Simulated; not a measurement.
**ThTe (CsCl type): a single-point run**

Aim: a sound single-point run of ThTe (CsCl type). The structure is shown as the input types it.

Method: DFT PBE, scalar-relativistic, plane waves, PAW.

### 1 The starting structure

It takes space group Pm-3m (No. 221, cubic). Conventional cell: a = 7.232 Å, b = 7.232 Å, c = 7.232 Å, α = 90.00°, β = 90.00°, γ = 90.00°.

Structure file:

```cif
data_structure
_symmetry_space_group_name_H-M 'P 1'
_symmetry_Int_Tables_number 1
_cell_length_a 7.2320
_cell_length_b 7.2320
_cell_length_c 7.2320
_cell_angle_alpha 90.000
_cell_angle_beta 90.000
_cell_angle_gamma 90.000
_cell_volume 378.24
loop_
_atom_site_label
_atom_site_type_symbol
_atom_site_fract_x
_atom_site_fract_y
_atom_site_fract_z
_atom_site_occupancy
Th1 Th 0.00000 0.00000 0.00000 1
Te1 Te 0.50000 0.50000 0.50000 1
```

### 2 Running it

The input, input.yaml:

```yaml
crystal:
  lattice:
    - [7.23198306, 0.0, 0.0]
    - [0.0, 7.23198306, 0.0]
    - [0.0, 0.0, 7.23198306]
  atoms:
    - { symbol: Th, position: [0.0, 0.0, 0.0] }
    - { symbol: Te, position: [0.5, 0.5, 0.5] }
basis:
  ecutwfc: 420
  ecutrho_ratio: 4
kpoints:
  mp_grid: { grid: [6, 6, 6] }
hamiltonian:
  xc: pbe
scf:
  occupations: { method: gaussian, width: 0.05 }
  max_iter: 60
output:
  forces: true
  stress: true
```

The run is started by

```
$ dft run input.yaml --threads 4 --pin off --max-ram 6144MiB --backend cpu --events-out ev --progress --plain --runs-dir out
```

What happens when this is run?

This run ends as converged. Convergence says nothing about whether the input makes sense.

Lengths in bohr were typed where ångström are read, so every distance is 1.89 times too long and the bonds are broken. The shortest distance in the input is 6.26 Å, between atoms 1 (Th) and 2 (Te).

What to do: divide the lengths by 1.8897.

Of two timed runs behind this (inputs of 2 atoms), the shorter needed 1.2 s of wall time and the longer 13 s, on 4 threads of AMD EPYC 7R43 (Zen 3). Of these: PBE single point, 1.2 s. The hosts were shared, and the program was a development build.
